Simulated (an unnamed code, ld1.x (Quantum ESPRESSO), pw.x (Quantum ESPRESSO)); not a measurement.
# From atom to crystal: TM potential for silver

silver (Ag), norm-conserving Troullier–Martins (Kleinman–Bylander form), made with ld1.x (Quantum ESPRESSO) 7.5 (PBE, scalar-relativistic). Core [Kr], reference 4d10 5s1 5p0. Waves: 5p (bound, empty): rc 2.75 bohr; 4d (bound): rc 1.70 bohr; 4f channel at 0.1 Ry: rc 2.90 bohr; 5s (bound): rc 2.00 bohr. Local part: the s channel. Core correction: Bessel-smoothed model core inside 1.15 bohr.

Atomic tests: cutoffs needed: 70 Ry and 100 Ry (the cutoffs (Ry, on a coarse ladder) from which the occupation-weighted sum of valence levels, in a spherical-Bessel basis at the reference potential, stays within 10 and 1 mRy of its value at 400 Ry); ghost test: no extra level below or beside the all-electron valence levels (p, d, f, s tested) (spherical-Bessel basis up to 400 Ry, 20 bohr box); largest excitation error: -721 meV (all-electron minus pseudo) for 4d8 5s0 5p0, out of 7 test configurations.

Crystal test: fcc Ag in pw.x 7.5, no spin, 14³ k-points, Fermi–Dirac smearing 0.01 Ry, cutoffs 120/480 Ry. The reference is all-electron LAPW (unnamed code) with the same functional, mesh and smearing; V0 and B0 come from Birch–Murnaghan fits to the pressures at five volumes. Errors are pseudo minus all-electron; Δ is the rms difference of the E(V) curves that follow from these fits, minima aligned, over ±6 % about the mean V0. Mesh and smearing are coarse, so the numbers serve the comparison and aren't converged zero-temperature values; the lattice is a test structure that the element need not adopt.

All-electron: a0 = 4.149 Å (V0 = 17.85 Å³/atom), B0 = 90.5 GPa.

Question: How far does the potential miss the all-electron equation of state?

Answer: mean pressure error (GPa): +1.90; a0 (Å): 4.177; a0 error (%): +0.68; B0 error (%): -3.9; Δ (meV/atom): 7.2. The largest radius (2.90 bohr) exceeds half the bond length (2.77 bohr), so the spheres overlap, which is one possible source of error among others. This is a poor potential for the solid.

```
V (Å³/atom)  P all-electron (GPa)  P pseudo (GPa)
     16.982                  5.22            7.51
     17.429                  2.32            4.40
     17.876                 -0.12            1.76
     18.323                 -2.19           -0.48
     18.770                 -3.93           -2.37
```

Question: At the middle volume, how do free energy and pressure move when the wave cutoff is lowered (ecutrho kept at four times it)?

Answer:

```
cutoff (Ry)  shift of F (meV/atom)  shift of P (GPa)
         54                 +707.4            -46.38
         72                  +20.7             -0.46
         96                  +10.1             -0.28
```

The run at the middle volume (104 k-points, 7 iterations) took about 43 s on one core of a shared host (Neoverse-V1, 32 threads, 247 GiB, load 14).
